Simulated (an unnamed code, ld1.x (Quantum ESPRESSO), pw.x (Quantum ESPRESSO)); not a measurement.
Equation-of-state test of one ultrasoft potential (Si)

```
Element                 : Si (Z = 14)
Generator               : ld1.x (Quantum ESPRESSO) 7.5
Type                    : ultrasoft
Functional              : LDA (PW92)
Relativity              : scalar-relativistic
Frozen core             : [Ne]
Valence charge          : 4
Reference configuration : 3s2 3p1 (charge +1)
Partial waves           : 3s (bound): rcut 1.25, rcutus 1.65 bohr; 3s channel at -0.15 Ry: rcut 1.25, rcutus 1.65 bohr; 3p (bound): rcut 1.40, rcutus 1.65 bohr; 3p channel at -0.05 Ry: rcut 1.40, rcutus 1.65 bohr; 3d channel at 0.2 Ry: rcut 1.10, rcutus 1.50 bohr; 3d channel at 2.7 Ry: rcut 1.10, rcutus 1.50 bohr
Local potential         : all-electron potential smoothed inside 1.40 bohr (lloc = -1)
Core correction         : none
Augmentation charge     : PSQ, inside the norm-conserving radii
```

Crystal test: sc Si in pw.x 7.5, no spin, 13³ k-points, Fermi–Dirac smearing 0.01 Ry, cutoffs 40/700 Ry. The reference is all-electron LAPW (unnamed code) with the same functional, mesh and smearing; V0 and B0 come from Birch–Murnaghan fits to the pressures at five volumes. Errors are pseudo minus all-electron; Δ is the rms difference of the E(V) curves that follow from these fits, minima aligned, over ±6 % about the mean V0. Mesh and smearing are coarse, so the numbers serve the comparison and aren't converged zero-temperature values; the lattice is a test structure that the element need not adopt.

| V (Å³/atom) | P all-electron (GPa) | P pseudo (GPa) |
| --- | --- | --- |
| 14.919 | 6.32 | 5.24 |
| 15.311 | 3.01 | 2.06 |
| 15.704 | 0.11 | -0.73 |
| 16.097 | -2.43 | -3.17 |
| 16.489 | -4.66 | -5.31 |

All-electron: a0 = 2.505 Å (V0 = 15.72 Å³/atom), B0 = 108.0 GPa.

Pseudopotential: mean pressure error (GPa): -0.85; a0 (Å): 2.498; a0 error (%): -0.26; B0 error (%): -0.6; Δ (meV/atom): 2.9.

Task: At the middle volume, how do free energy and pressure move when the wave cutoff is lowered (ecutrho held at 700 Ry)?

Result:

```tsv
cutoff (Ry)	shift of F (meV/atom)	shift of P (GPa)
18	+28.7	-0.11
24	+13.3	-0.17
32	+2.1	-0.07
```

The run at the middle volume (84 k-points, 7 iterations) took about 5.6 s on one core of a shared host (Neoverse-V1, 32 threads, 247 GiB, load 15).
